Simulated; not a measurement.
## A Te vacancy in zincblende CdTe, 63 atoms, charge +2

All numbers come from an electronic-structure code (PAW, plane waves, no spin–orbit coupling) at the single k point (¼, ¼, ¼) without its symmetry partners. The atoms were relaxed with PBEsol in a fixed cell; other functionals are single points on those atoms unless said otherwise. The valence top and gap of the host come from its small cell on a dense mesh, with the band extrema sought between the mesh points, lined up by the mean potential, PBEsol gap 0.65 eV, HSE06 gap 1.62 eV, r²SCAN gap 1.27 eV. The charge correction uses an assumed dielectric constant of 10.2.

Relaxed structure:

```
CELL_PARAMETERS angstrom
12.97855 0.00000 0.00000
0.00000 12.97855 0.00000
0.00000 0.00000 12.97855
ATOMIC_POSITIONS crystal
Cd 0.00073 0.00137 0.00055
Cd 0.00145 0.00229 0.49898
Cd 0.00158 0.49983 0.00136
Cd 0.00421 0.50016 0.49933
Cd 0.49956 0.00238 0.00148
Cd 0.49997 0.00482 0.49939
Cd 0.49982 0.50020 0.00409
Cd 0.46988 0.47028 0.46937
Cd 0.24960 0.25013 0.00016
Cd 0.24885 0.24907 0.49919
Cd 0.24909 0.75060 0.00119
Cd 0.24582 0.75061 0.49972
Cd 0.75009 0.24943 0.00122
Cd 0.75001 0.24619 0.49994
Cd 0.75070 0.75137 0.00471
Cd 0.78059 0.78097 0.47003
Cd 0.24946 0.00100 0.24930
Cd 0.24880 0.00211 0.74973
Cd 0.24841 0.50002 0.24838
Cd 0.24560 0.50067 0.74967
Cd 0.75030 0.00217 0.24867
Cd 0.75078 0.00540 0.75052
Cd 0.75022 0.50057 0.24561
Cd 0.78073 0.47122 0.78017
Cd 0.00069 0.25016 0.24907
Cd 0.00178 0.24932 0.74985
Cd 0.00188 0.75074 0.24848
Cd 0.00503 0.75150 0.75052
Cd 0.49918 0.24908 0.24820
Cd 0.49991 0.24633 0.75010
Cd 0.50003 0.75083 0.24525
Cd 0.47031 0.78114 0.78026
Te 0.12503 0.12548 0.12459
Te 0.12487 0.12542 0.62443
Te 0.12494 0.62537 0.12450
Te 0.12435 0.62543 0.62444
Te 0.62495 0.12549 0.12470
Te 0.62470 0.12501 0.62477
Te 0.62490 0.62531 0.12431
Te 0.37402 0.37474 0.12500
Te 0.37213 0.37268 0.62846
Te 0.37418 0.87597 0.12397
Te 0.37229 0.87767 0.62054
Te 0.87528 0.37472 0.12405
Te 0.87708 0.37275 0.62062
Te 0.87591 0.87638 0.12576
Te 0.87793 0.87852 0.62911
Te 0.37414 0.12567 0.37380
Te 0.37413 0.12478 0.87506
Te 0.37216 0.62931 0.37174
Te 0.37243 0.62133 0.87670
Te 0.87531 0.12510 0.37385
Te 0.87590 0.12653 0.87556
Te 0.87715 0.62143 0.37202
Te 0.87808 0.63017 0.87772
Te 0.12540 0.37455 0.37393
Te 0.12437 0.37480 0.87501
Te 0.12433 0.87588 0.37403
Te 0.12604 0.87652 0.87574
Te 0.62881 0.37231 0.37166
Te 0.62109 0.37310 0.87663
Te 0.62100 0.87761 0.37201
Te 0.62941 0.87841 0.87771
```

Chemical potentials μ are those of reference phases of the elements at zero temperature by the same functional (the usual solids, diamond for C, grey Sn, and the molecules H2, N2, O2, F2, Cl2, Br2 and S8).

| functional | E(defect) − E(host) − Σ nμ + q·E_VBM (eV) | monopole (eV) | alignment (eV) | formation energy at E_F = VBM (eV) | moment (μB) | wall time, shared host |
| --- | --- | --- | --- | --- | --- | --- |
| PBEsol | 1.34 | 0.62 | -0.52 | 1.44 | 0 (no spin) | 11 s on NVIDIA H100 (relaxation) |

(1) Estimate the formation energy and moment that HSE06 gives on these atoms.

(2) How does the monopole term follow by hand for this cubic cell?

HSE06 one-electron levels near the gap (the ten most localised at most), from the host's valence top, not corrected for the charge's images:

```
level (eV)  spin  filling  atoms sharing it  element of the atom with most weight
     -0.12  both     2.00              43.9                                spread
     -0.12  both     2.00              44.0                                spread
```

r²SCAN one-electron levels near the gap (the ten most localised at most), from the host's valence top, not corrected for the charge's images:

| level (eV) | spin | filling | atoms sharing it | element of the atom with most weight |
| --- | --- | --- | --- | --- |
| -0.11 | both | 2.00 | 44.1 | spread |
| -0.11 | both | 2.00 | 44.2 | spread |

All elements are taken at their own reference at once; growth conditions shift these energies, within the limits that competing phases set.

One k point and a cell of this size can leave errors of several tenths of an eV in such numbers.

Results:

(1) 0.95 eV at E_F = VBM (0.84 eV before the monopole term 0.62 eV and the alignment -0.51 eV), moment 0 (no spin). r²SCAN gives 1.64 eV.

(2) q²·α·e²/(4πε₀)/(2εL) with the Madelung constant α = 2.837 and e²/4πε₀ = 14.40 eV·Å: 4 × 2.837 × 14.40 / (2 × 10.2 × 12.979) = 0.62 eV.
